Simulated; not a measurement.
**YbCdSi, a cell with some sites substituted**

```
Yb Cd Si
1.0
     2.12203    3.78367    0.05026
    -2.12724    3.78668   -0.00488
     0.09546    0.04535    7.76404
Yb Cd Si
2 2 2
Direct
  0.98306 0.99870 0.00266
  0.99247 0.93503 0.49381
  0.28025 0.33093 0.23297
  0.64203 0.68763 0.73715
  0.27054 0.45943 0.70437
  0.66773 0.61140 0.20193
```

Method: r2SCAN, collinear spin; PAW, plane waves to 500 eV, 5×5×3 (shifted by 0, 0, 0.5 steps) mesh, fermi-dirac occupations (width 0.1 eV), atoms fixed.

The state carries no moments; the state need not be the lowest.

Question: What is the formation energy?

Answer: -0.07 eV an atom against the elements' usual phases (free molecules for gases, crystals otherwise, with no correction for O₂ or N₂), so it is bound against them; other compounds may still compete. Relaxing would lower it.

Question: Metal or insulator?

Answer: It is a metal, with about 1.8 states/eV a cell as the mean within 0.25 eV of the Fermi level, mostly Yb f (40 %), Yb d (33 %) and Si p (15 %).

Question: Which element gives electrons and which takes them?

Answer: Bader charges in e: Yb +1.30 to +1.36, Cd -0.48 to -0.45, Si -0.89 to -0.83. In the mean Yb gives up most and Si takes most.

Question: What does the stress say?

Answer: The pressure is 12.2 GPa (compression positive), so with the atoms held at these fractions the cell would first expand; the forces are large, so a full relaxation may end otherwise. The principal stresses 6.1, 11.6, 19.0 GPa differ, so its shape would change too.

Origin: a cell with some sites substituted, so it need not be a known compound. Caveats: the input typed no starting moments; the k mesh is coarse if the cell is a metal; atoms or cell far from equilibrium; f levels without a U or exact exchange are poorly placed.

Run time: the run behind this (6 atoms in its input) took 3.5 min of wall time on one thread (processor not recorded). The program was a development build.
